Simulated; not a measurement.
Free-standing sheet of W₂C (a trial structure of the M2X type), relaxed with PBE+D3(BJ):

```
W C
1.0
     2.85718    0.00000    0.00000
    -1.42859    2.47439    0.00000
     0.00000    0.00000   30.00000
W C
2 1
Direct
  0.33333 0.66667 0.54434
  0.66667 0.33333 0.45566
  0.00000 0.00000 0.50000
```

Level of theory: DFT PBE+D3(BJ), scalar-relativistic, plane waves, PAW. Settings: cutoff 420 eV, Γ-centred mesh 18×18×1 on the computed 3-atom cell, Gaussian smearing of 0.10 eV; no spin polarisation. No periodic images along c.

| Item | Value |
| --- | --- |
| Band gap on the sampled k points | none (metal) |
| Work function | 5.18 eV |

(1) What does r2SCAN give at the same atoms (18×18×1 mesh, 500 eV)?

Spin-orbit coupling is left out, which matters for the bands of heavy elements.

Results:

(1) Band gap on the sampled k points none (metal or semimetal); work function 5.23 eV.

Cost: 2 runs of about 4.3 core-minutes in all, on Intel Xeon Processor @ 2.50GHz (Skylake/Cascade Lake) (shared hosts).